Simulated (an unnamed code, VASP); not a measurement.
# AlN in VASP and in the unnamed code

```
Al N
1.0
     1.77349   -3.07169    0.00000
     1.77349    3.07169    0.00000
     0.00000    0.00000    3.54699
Al N
2 2
Direct
  0.00000 0.00000 0.99600
  0.66667 0.33333 0.49600
  0.00000 0.00000 0.49600
  0.66666 0.33334 0.99600
```

Alike in both runs: functional PBEsol; k mesh 9 × 9 × 7; no spin polarisation.

The unnamed code relaxed the structure, and its values are those at the end. VASP's run is a single point on that final structure, the one shown.

|  | VASP | unnamed code |
| --- | --- | --- |
| version | VASP 6.6.1 | unnamed code |
| potentials or method | VASP PAW PBE potentials, release 64 (Al, N) | scalar-relativistic, plane waves, PAW |
| plane-wave cutoff (eV) | 520 | 520 |
| occupations | gaussian, width 0.01 eV | fixed |
| valence electrons in the cell | 16 | 16 |

```tsv
	VASP	unnamed code	unnamed code less VASP
gap on the k mesh at the Fermi level (eV)	3.15	3.14	-0.006
least direct gap on the mesh (eV)	3.96	3.96	-0.001
pressure (GPa)	20.2	20.0	-0.22
```

The unnamed code warned: «near_symmetry_operations_not_taken».

Caveats: so large a pressure means that the cell lies far from this level's equilibrium, or that cutoff or potentials fall short (VASP); the potentials were made for another functional, which shifts forces and pressure (VASP); an odd mesh through Γ misses points on the zone boundary, where band edges often lie. PBEsol gaps usually lie below the measured ones, often by a third to a half.

Run times:

|  | VASP | unnamed code |
| --- | --- | --- |
| wall time | not given | 12 s |
| run on | 1 core | 2 threads |
| processor | AMD EPYC 9R45 (Zen 5) | Intel Xeon Platinum 8488C (Sapphire Rapids) |
| launch command | `mpirun -np 1 vasp_std > vasp.out` | `dft run input.yaml --threads 2 --pin off --max-ram 6144MiB --backend cpu --events-out ev --progress --plain --runs-dir out` |

Each time is that of a single run on a shared host, so it is rough. The unnamed code's time covers its whole relaxation, of 5 steps. The unnamed code was a development build.
